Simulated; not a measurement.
# Be (P4/mmm): notebook

One crystal, Be, is run at these levels: BLYP, RPBE, RPBE+D3(BJ); tasks: relaxation of cell and atoms.

All numbers are computed with an electronic-structure code; they aren't measurements. Logs are shortened: lines on timing, memory, paths and dates and some standing lists are left out, and cuts for length are marked.

### 1 The structure

The structure is tetragonal, space group P4/mmm (No. 123). The conventional cell has a = 2.021 Å, b = 2.021 Å, c = 2.662 Å, α = 90.00°, β = 90.00°, γ = 90.00°. Around Be (site symmetry 4/mmm) lie 4 Be at 2.02 Å.

The cell was built by a generator and needn't be a form met in nature.

### 2 Relaxation of cell and atoms, BLYP

The input, input.yaml:

```yaml
crystal:
  lattice:
    - [2.02081, 0.0, 0.0]
    - [0.0, 2.02081, 0.0]
    - [0.0, 0.0, 2.66164]
  atoms:
    - { symbol: Be, position: [0.0, 0.0, 0.5] }
hamiltonian:
  xc: blyp
  pseudopotentials: { kind: paw }
kpoints:
  mp_grid: { grid: [13, 13, 10] }
scf:
  occupations: { method: fermi_dirac, width: 0.05 }
output:
  forces: true
  stress: true
  eigenvalues: true
  write_density: true
  write_potential: true
  elf: true
  volumetric_format: npy
relax:
  f_tol: 0.01
  max_steps: 40
  cell: { stress_tol: 0.05 }
```

Potentials or basis: built-in PAW.

The run is started by

```console
$ dft run input.yaml --threads 2 --pin off --max-ram 5632MiB --backend cpu --events-out ev --progress --plain --runs-dir out
```

Log:

```text
Warning: RAYON_NUM_THREADS=2 ignored (pool sized by the plan → 2); use --threads N
Engine: dft, aarch64-unknown-linux-gnu
Pseudopotentials: kind: paw
Pseudopotential: Be, paw, valence charge 2, recommended cutoff 420 eV (normal), Be.paw
Functional definition: BLYP
  parameter beta = 0.0042
  parameter a = 0.04918
  parameter b = 0.132
  parameter c = 0.2533
  parameter d = 0.349
  exchange = b88_x(beta = beta)
  correlation = lyp_c(a = a, b = b, c = c, d = d)
Crystal: 1 atoms, lattice volume = 10.869 Å³
Basis set: ecut = 420 eV, 229 PW (Γ), exchange–correlation on 30×30×36 points (8 copies of the dense FFT grid, shifted against one another)
Bands: 5, of which v1, the nominal top of the filled ones, is band 1 counted from 1 (0 counted from 0)
Symmetry: 16 space group operations
Space group: P4/mmm (ITA 123), of the structure as read, at distance tolerance 2.2e-5 Å
k-points: 168 of 1690
Non-local potential: Be, projectors of the file, l = 0: 2, l = 1: 2, l = 2: 1
PAW form: soft (Blöchl's): semilocal exchange-correlation on the pseudo side does not see the compensation charge
PAW frozen core: Be, regenerated for the run's functional, and the local potential with it (the file was generated under x = pbe(κ = 0.804, μ = 0.2195149727645171), c = pbe(β = 0.06672455060314922))
PAW one-centre angular grid: Be, 110 points (default); XC on 64 Gauss nodes
Initial density: superposition of atomic densities (neutral atoms: chi_scale 0, normalization atom), corrected by the library's trained network
Initial wavefunctions: pseudopotential atomic-orbital guess
Functional: x = b88, c = lyp
SCF iter   1: F=—  HF=-92.085622 eV  |F-HF|=—  |Δ(HF+E_count)|=         —  Δρ=4.26e-3  dr2=2.90e-3  ethr=1.77e-3  ⟨swp⟩=5.3  Hψ=8137  notcnv=0
preconditioner: auto → none  [metal: Δε(μ)=0.164 eV  Ē_g=15.216 eV  σ=0.050 eV  W_gap=0.47  n_scr=0 (ndim 8)  ℏωp=15.9 eV  f_vac=0.000  D(μ)=0.20/eV (n_scr^D=0)]
SCF iter   2: F=—  HF=-92.084888 eV  |F-HF|=—  |Δ(HF+E_count)|=   7.33e-4  Δρ=1.72e-3  dr2=4.51e-4  ethr=1.45e-4  ⟨swp⟩=1.0  Hψ=2190  notcnv=0
SCF iter   3: F=—  HF=-92.084790 eV  |F-HF|=—  |Δ(HF+E_count)|=   9.79e-5  Δρ=1.30e-4  dr2=1.00e-6  ethr=2.26e-5  ⟨swp⟩=1.6  Hψ=1127  notcnv=0
SCF iter   4: F=—  HF=-92.084783 eV  |F-HF|=—  |Δ(HF+E_count)|=   7.66e-6  Δρ=1.06e-5  dr2=1.30e-8  ethr=5.00e-8  ⟨swp⟩=1.9  Hψ=1179  notcnv=0
iter 5 did not close the SCF: its close was put off for the readings that it lacked (scf_convergence_deferred on its scf_iter line)
SCF iter   5: F=-92.084783 eV  HF=-92.084783 eV  |F-HF|=1.27e-9  |Δ(HF+E_count)|=   1.75e-8  Δρ=2.00e-6  dr2=1.88e-10  ethr=6.49e-10  ⟨swp⟩=2.0  Hψ=1177  notcnv=0
SCF iter   6: F=-92.084783 eV  HF=-92.084783 eV  |F-HF|=1.25e-12  |Δ(HF+E_count)|=   1.48e-9  Δρ=8.41e-8  dr2=5.15e-13  ethr=9.38e-12  ⟨swp⟩=3.0  Hψ=2755  notcnv=0
SCF 1 converged in 6 iterations: F = -92.084783 eV  dr2 = 5.15e-13
relax step   1: F+E_penalty+E_count = -92.08478273 eV  Δ(F+E_penalty+E_count) = +0.000e0 eV  max|allowed force component| = 0.000e0 eV/Å  Δτ_max = 0.0000 Å  P = +1.252 GPa  Ω = 10.869 Å³  (6 SCF iters, accepted)
Crystal: 1 atoms, lattice volume = 11.326 Å³
[... 64 lines left out ...]
SCF 8 converged in 3 iterations: F = -92.111832 eV  dr2 = 3.35e-9
relax step   8: F+E_penalty+E_count = -92.11183244 eV  Δ(F+E_penalty+E_count) = -4.783e-6 eV  max|allowed force component| = 0.000e0 eV/Å  Δτ_max = 0.0000 Å  P = +0.006 GPa  Ω = 12.112 Å³  energy of the carried Pulay correction = -3.507e-6 eV  (3 SCF iters, dr2 threshold 2.57e-8 eV, accepted)
iter 1 solved again at ethr=1.78e-8 eV; its pass at ethr=3.10e-3 eV (dr2=3.55e-7 eV) is discarded
SCF iter   1: F=—  HF=-92.111837 eV  |F-HF|=—  |Δ(HF+E_count)|=         —  Δρ=8.40e-6  dr2=4.29e-9  ethr=1.78e-8  ⟨swp⟩=2.8  Hψ=10692  notcnv=0
preconditioner: auto → none  [metal: Δε(μ)=0.025 eV  Ē_g=14.516 eV  σ=0.050 eV  W_gap=0.12  n_scr=0 (ndim 8)  ℏωp=15.1 eV  f_vac=0.000  D(μ)=0.24/eV (n_scr^D=0)]
SCF iter   2: F=—  HF=-92.111836 eV  |F-HF|=—  |Δ(HF+E_count)|=   1.23e-6  Δρ=3.88e-6  dr2=8.82e-10  ethr=2.14e-10  ⟨swp⟩=1.9  Hψ=1025  notcnv=0
SCF iter   3: F=—  HF=-92.111836 eV  |F-HF|=—  |Δ(HF+E_count)|=   2.66e-9  Δρ=7.63e-7  dr2=4.24e-11  ethr=4.41e-11  ⟨swp⟩=1.9  Hψ=1020  notcnv=0
SCF iter   4: F=-92.111836 eV  HF=-92.111836 eV  |F-HF|=1.87e-11  |Δ(HF+E_count)|=  1.33e-10  Δρ=2.34e-7  dr2=3.47e-12  ethr=1.00e-12  ⟨swp⟩=4.6  Hψ=1894  notcnv=0
SCF 9 converged in 4 iterations: F = -92.111836 eV  dr2 = 3.47e-12
relax step   9: F+E_penalty+E_count = -92.11183567 eV  Δ(F+E_penalty+E_count) = -3.232e-6 eV  max|allowed force component| = 0.000e0 eV/Å  Δτ_max = 0.0000 Å  P = +0.006 GPa  Ω = 12.112 Å³  stress off target by 3.20e-2 GPa  SCF on the basis re-selected at this cell (its energy is not comparable with the rows above)  (4 SCF iters)
basis re-selected at this cell: Δ(F+E_penalty+E_count) = -3.232e-6 eV, ΔP = +0.000 GPa vs the last step (what re-selecting the basis moved, of the pressure what is left beyond the Pulay correction that the steps carried, after the strain that the cell walked since its last selection, with what the two solves' SCF thresholds leave and, on support functions, any second-order correction that the steps lacked; it is no measure of the basis error at this ecutwfc). This SCF's stress stands 3.20e-2 GPa from its target on what of the cell is left free (relax.cell.stress_tol is 5.00e-2 GPa) and its largest allowed force component is 0.00e0 eV/Å (relax.f_tol is 1.00e-2 eV/Å): within both
SCF converged after 4 iterations
Free energy (F): -92.111836 eV
Harris-Foulkes:  -92.111836 eV  (|F-HF|=1.87e-11)
Internal energy: -92.109905 eV  (E = F + TS)
E sigma→0 (E₀):  -92.110870 eV
Entropy (-TS):   -0.001931 eV (-1.931 meV/atom)
Fermi energy:    4.354164 eV
--- Per-component energies (eV) ---
  E_band       = 1.612167
  E_kinetic    = 18.610336
  E_local      = -5.618042  (includes V_loc(G=0)·N_el)
  E_nonlocal   = 5.424421
  E_hartree    = 1.581471
  E_xc         = -17.871754
  E_vxc        = -18.269780  (∫ρ·V_xc dr)
  E_paw        = -60.683161  (= ΣΔE_a)
  E_vpaw       = -1.697713  (= ΣTr[D̂ρ^β])
  E_aug_tail   = -0.000001  (compensation charges beyond the density's cutoff)
  E_ewald      = -33.553102
  E_core_change = -0.000075  (= ΣΔE_core)
  E_smearing   = -0.001931  (= −TS)
  E_closure    = 0.000000  (closes the sum)
  Σ components = -92.111836   (vs F -92.111836, Δ=0.00e0)
--- Forces (eV/Å), atoms counted from 1 ---
  atom   1  Be    -0.00000000     0.00000000     0.00000000
  max |Σ_I F_I| component: 6.16e-33 eV/Å
--- Stress (GPa, compression-positive) ---
       -0.007026      -0.000000      -0.000000
       -0.000000      -0.007026      -0.000000
       -0.000000      -0.000000       0.032044
  P = ⅓ Tr σ = 0.0060 GPa (0.060 kbar)
--- Band table (eV; the first three rows and the last of 168) ---
  k-point 0: bands = ["-3.9351", "7.7222", "13.9856", "22.4066", "22.4066"]
  k-point 1: bands = ["-3.8000", "6.7276", "15.2674", "22.4578", "22.4578"]
  k-point 2: bands = ["-3.3965", "4.8437", "17.9981", "22.5956", "22.5956"]
  k-point 167: bands = ["7.9361", "8.5061", "13.8381", "16.5798", "19.2808"]
--- Relaxed structure (7 steps of the walk, 7 accepted, 2 SCFs on fresh bases) ---
  F+E_penalty+E_count = -92.11183567 eV   max|allowed force component| = 0.000e0 eV/Å   (the final SCF, on the basis selected at the relaxed cell)
  cell:  # Å, volume = 12.1120 Å³
    - [2.013590244369895, -4.655986890168365e-33, 3.162557403788406e-32]
    - [-4.655986890168365e-33, 2.013590244369895, 3.250405942193009e-33]
    - [4.165453031796118e-32, 4.281159768597048e-33, 2.9872635906417977]
  atoms:
    - { symbol: Be, position: [-1.3684555315672042e-48, 1.7105694144590052e-49, 0.5] }
```

v_z.tsv:

```text
# z_ang	v_es[eV]	v_tot[eV]
# format = dft-planar-average/11
# xc	blyp
# density_cutoff_ev	1680
# datasets	Be=:simpson_from_first_knot:soft:shift=-558372
# lattice	2.013590244	-0.000000000	0.000000000
# lattice	-0.000000000	2.013590244	0.000000000
# lattice	0.000000000	0.000000000	2.987263591
# sites	1
# site	4	0.000000000	0.000000000	1.493631795
0.000000	6.679130e0	1.753561e0
0.149363	6.549643e0	9.575337e-1
0.298726	6.135750e0	-2.799744e-1
0.448090	5.401390e0	-1.603656e0
0.597453	4.282786e0	-3.393271e0
0.746816	2.709511e0	-5.575437e0
0.896179	1.374772e-1	-8.840840e0
1.045542	-3.331576e0	-1.313958e1
1.194905	-6.690377e0	-1.747877e1
1.344269	-9.162827e0	-2.079849e1
1.493632	-1.008604e1	-2.209504e1
1.642995	-9.162827e0	-2.079849e1
1.792358	-6.690377e0	-1.747877e1
1.941721	-3.331576e0	-1.313958e1
2.091085	1.374772e-1	-8.840840e0
2.240448	2.709511e0	-5.575437e0
2.389811	4.282786e0	-3.393271e0
2.539174	5.401390e0	-1.603656e0
2.688537	6.135750e0	-2.799744e-1
2.837900	6.549643e0	9.575337e-1
```

Run time: 4.8 s. Hardware: 2 threads of Arm Neoverse V2, shared host; peak memory 0.27 GiB.

What came out:

```
Free energy                            : -92.1118 eV
Relaxed volume                         : 12.11 Å³/atom
Relaxed cell                           : a = 2.014 Å, b = 2.014 Å, c = 2.987 Å, α = 90.00°, β = 90.00°, γ = 90.00°
Space group after relaxing (to 0.05 Å) : P4/mmm (No. 123)
Energy gained by relaxing              : 27.1 meV/atom
Ionic steps                            : 9
Pressure after relaxing                : 0.0 GPa
Band gap on the k mesh                 : none (metal or under the smearing width)
```

Step by step:
| step | energy change (eV) | largest force (eV/Å) | volume (Å³) |
| --- | --- | --- | --- |
| 1 | 0.0000 | 0.0000 | 10.87 |
| 2 | -0.0174 | 0.0000 | 11.33 |
| 3 | -0.0256 | 0.0000 | 11.78 |
| 4 | -0.0265 | 0.0000 | 12.11 |
| 5 | -0.0266 | 0.0000 | 12.08 |
| 6 | -0.0266 | 0.0000 | 12.09 |
| 7 | -0.0270 | 0.0000 | 12.09 |
| 8 | -0.0270 | 0.0000 | 12.11 |
| 9 | -0.0271 | 0.0000 | 12.11 |

Final structure:
```
Be
1.0
     2.01359    0.00000    0.00000
     0.00000    2.01359    0.00000
     0.00000    0.00000    2.98726
Be
1
Direct
  0.00000 0.00000 0.50000
```

Caveat: the plane-wave basis is chosen anew once the cell has moved, so the energies of steps on either side of that aren't comparable; the PAW data sets come from PBE, with cores solved anew for the run's functional, which leaves a small shift of forces and pressure.

### 3 Relaxation of cell and atoms, RPBE

input.yaml: that of step 2 with these lines changed.

```diff
@@ -8,3 +8,3 @@
 hamiltonian:
-  xc: blyp
+  xc: rpbe
   pseudopotentials: { kind: paw }
@@ -18,6 +18,2 @@
   eigenvalues: true
-  write_density: true
-  write_potential: true
-  elf: true
-  volumetric_format: npy
 relax:
```

Potentials or basis: built-in PAW.

The run is started by

```console
$ dft run input.yaml --threads 2 --pin off --max-ram 5632MiB --backend cpu --events-out ev --progress --plain --runs-dir out
```

Wall time 2.1 s (2 threads of Arm Neoverse V2, shared host); peak memory 0.26 GiB.

It converged, with:

* Free energy: -92.7684 eV
* Relaxed volume: 11.18 Å³/atom
* Relaxed cell: a = 2.038 Å, b = 2.038 Å, c = 2.692 Å, α = 90.00°, β = 90.00°, γ = 90.00°
* Space group after relaxing (to 0.05 Å): P4/mmm (No. 123)
* Energy gained by relaxing: 1.8 meV/atom
* Ionic steps: 5
* Pressure after relaxing: 0.0 GPa
* Band gap on the k mesh: none (metal or under the smearing width)

The path:
```
step  energy change (eV)  largest force (eV/Å)  volume (Å³)
   1              0.0000                0.0000        10.87
   2             -0.0014                0.0000        11.07
   3             -0.0017                0.0000        11.17
   4             -0.0017                0.0000        11.18
   5             -0.0018                0.0000        11.18
```

Final structure:
```cif
data_structure
_symmetry_space_group_name_H-M 'P 1'
_symmetry_Int_Tables_number 1
_cell_length_a 2.0378
_cell_length_b 2.0378
_cell_length_c 2.6923
_cell_angle_alpha 90.000
_cell_angle_beta 90.000
_cell_angle_gamma 90.000
_cell_volume 11.18
loop_
_atom_site_label
_atom_site_type_symbol
_atom_site_fract_x
_atom_site_fract_y
_atom_site_fract_z
_atom_site_occupancy
Be1 Be 0.00000 0.00000 0.50000 1
```

Levels at points of the mesh, in eV from the Fermi level:
```csv
k point,band 1,band 2,band 3,band 4,band 5
"(0.00, 0.00, 0.00)",-8.99,5.76,11.99,17.53,17.53
"(0.00, 0.00, -0.50)",-4.75,-4.71,18.76,18.76,25.87
```

Caveat: the plane-wave basis is chosen anew once the cell has moved, so the energies of steps on either side of that aren't comparable; the PAW data sets come from PBE, with cores solved anew for the run's functional, which leaves a small shift of forces and pressure.

### 4 Relaxation of cell and atoms, RPBE+D3(BJ)

input.yaml: that of step 3 with these lines changed.

```diff
@@ -10,2 +10,3 @@
   pseudopotentials: { kind: paw }
+  dispersion: d3bj
 kpoints:
@@ -18,2 +19,6 @@
   eigenvalues: true
+  write_density: true
+  write_potential: true
+  elf: true
+  volumetric_format: npy
 relax:
```

The run is started by

```console
$ dft run input.yaml --threads 2 --pin off --max-ram 5632MiB --backend cpu --events-out ev --progress --plain --runs-dir out
```

Wall time 3.3 s (2 threads of Arm Neoverse V2, shared host); peak memory 0.27 GiB.

The run converged. Its results:

* Free energy: -93.8022 eV
* Relaxed volume: 8.31 Å³/atom
* Relaxed cell: a = 1.919 Å, b = 1.919 Å, c = 2.257 Å, α = 90.00°, β = 90.00°, γ = 90.00°
* Space group after relaxing (to 0.05 Å): P4/mmm (No. 123)
* Energy gained by relaxing: 146.0 meV/atom
* Ionic steps: 8
* Pressure after relaxing: 0.0 GPa
* Band gap on the k mesh: none (metal or under the smearing width)

Step by step:
| step | energy change (eV) | largest force (eV/Å) | volume (Å³) |
| --- | --- | --- | --- |
| 1 | 0.0000 | 0.0000 | 10.87 |
| 2 | -0.0692 | 0.0000 | 10.02 |
| 3 | -0.1255 | 0.0000 | 9.04 |
| 4 | -0.1452 | 0.0000 | 8.47 |
| 5 | -0.1461 | 0.0000 | 8.27 |
| 6 | -0.1462 | 0.0000 | 8.31 |
| 7 | -0.1462 | 0.0000 | 8.31 |
| 8 | -0.1460 | 0.0000 | 8.31 |

Final structure:
```
Be
1.0
     1.91890    0.00000    0.00000
     0.00000    1.91890    0.00000
     0.00000    0.00000    2.25674
Be
1
Direct
  0.00000 0.00000 0.50000
```

Levels at points of the mesh, in eV from the Fermi level:
| k point | band 1 | band 2 | band 3 | band 4 | band 5 |
| --- | --- | --- | --- | --- | --- |
| (0.00, 0.00, 0.00) | -10.92 | 10.09 | 17.29 | 19.13 | 19.13 |
| (0.00, 0.00, -0.50) | -6.36 | -3.70 | 21.81 | 21.81 | 29.61 |

Caveat: the volume moved by over 15 %; the plane-wave basis is chosen anew once the cell has moved, so the energies of steps on either side of that aren't comparable; pairwise dispersion overbinds metals, which lowers pressure and volume; the PAW data sets come from PBE, with cores solved anew for the run's functional, which leaves a small shift of forces and pressure.

### 5 Overview

| level | gap on the mesh (eV) | pressure (GPa) | relaxed volume (Å³/atom) |
| --- | --- | --- | --- |
| BLYP | none | 0.0 | 12.11 |
| RPBE | none | 0.0 | 11.18 |
| RPBE+D3(BJ) | none | 0.0 | 8.31 |

Alike in all rows: task relaxation of cell and atoms; potentials or basis built-in PAW; no spin polarisation; cell relaxed; k mesh 13 × 13 × 10; cutoff (eV) 420; smearing fermi-dirac 0.05 eV.

Caveats: the plane-wave basis is chosen anew once the cell has moved, so the energies of steps on either side of that aren't comparable; the PAW data sets come from PBE, with cores solved anew for the run's functional, which leaves a small shift of forces and pressure; the volume moved by over 15 % (some runs); pairwise dispersion overbinds metals, which lowers pressure and volume (some runs).

Total energies depend on the potentials used, so only differences within one code and one set of settings carry meaning.
